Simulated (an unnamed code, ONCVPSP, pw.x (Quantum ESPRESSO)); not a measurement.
**Equation-of-state test of one ONCV potential (H)**

- Element: hydrogen (H)
- Generator: ONCVPSP 4.0.1.1 (patched build)
- Type: optimised norm-conserving Vanderbilt (ONCV)
- Functional: PBEsol
- Relativity: scalar-relativistic
- Frozen core: none
- Valence charge: 1
- Reference configuration: 1s1
- Partial waves: 1s: rc 1.50 bohr, ncon 4, nbas 9, qcut 7.1 1/bohr, 2 projectors, debl 3.1 Ha; p scattering state at 0.45 Ha: rc 1.50 bohr, ncon 4, nbas 9, qcut 6.1 1/bohr, 3 projectors, debl 3.3 Ha
- Local potential: polynomial inside 1.25 bohr (lpopt 5, dvloc0 4 Ha)
- Core correction: none

Crystal test: fcc H in pw.x 7.5, no spin, 18³ k-points, Fermi–Dirac smearing 0.01 Ry, cutoffs 40/160 Ry. The reference is all-electron LAPW (unnamed code) with the same functional, mesh and smearing; V0 and B0 come from Birch–Murnaghan fits to the pressures at five volumes. Errors are pseudo minus all-electron; Δ is the rms difference of the E(V) curves that follow from these fits, minima aligned, over ±6 % about the mean V0. Mesh and smearing are coarse, so the numbers serve the comparison and aren't converged zero-temperature values; the lattice is a test structure that the element need not adopt.

```json
{"V (Å³/atom)": "2.771", "P all-electron (GPa)": "6.23", "P pseudo (GPa)": "12.17"}
{"V (Å³/atom)": "2.844", "P all-electron (GPa)": "2.90", "P pseudo (GPa)": "8.33"}
{"V (Å³/atom)": "2.917", "P all-electron (GPa)": "-0.10", "P pseudo (GPa)": "4.88"}
{"V (Å³/atom)": "2.990", "P all-electron (GPa)": "-2.80", "P pseudo (GPa)": "1.78"}
{"V (Å³/atom)": "3.063", "P all-electron (GPa)": "-5.23", "P pseudo (GPa)": "-1.01"}
```

All-electron: a0 = 2.267 Å (V0 = 2.91 Å³/atom), B0 = 114.1 GPa.

Pseudopotential: mean pressure error (GPa): +5.03; a0 (Å): 2.298; a0 error (%): +1.37; B0 error (%): +0.3; Δ (meV/atom): 3.0. This is a poor potential for the solid.

**Question.** At the middle volume, how do free energy and pressure move when the wave cutoff is lowered (ecutrho kept at four times it)?

**Answer.**

```csv
cutoff (Ry),shift of F (meV/atom),shift of P (GPa)
18,+111.8,-10.58
24,+30.2,-4.48
32,+3.3,-0.88
```

The run at the middle volume (195 k-points, 3 iterations) took about 1.6 s on one core of a shared host (Neoverse-N1, 64 threads, 124 GiB, load 57).
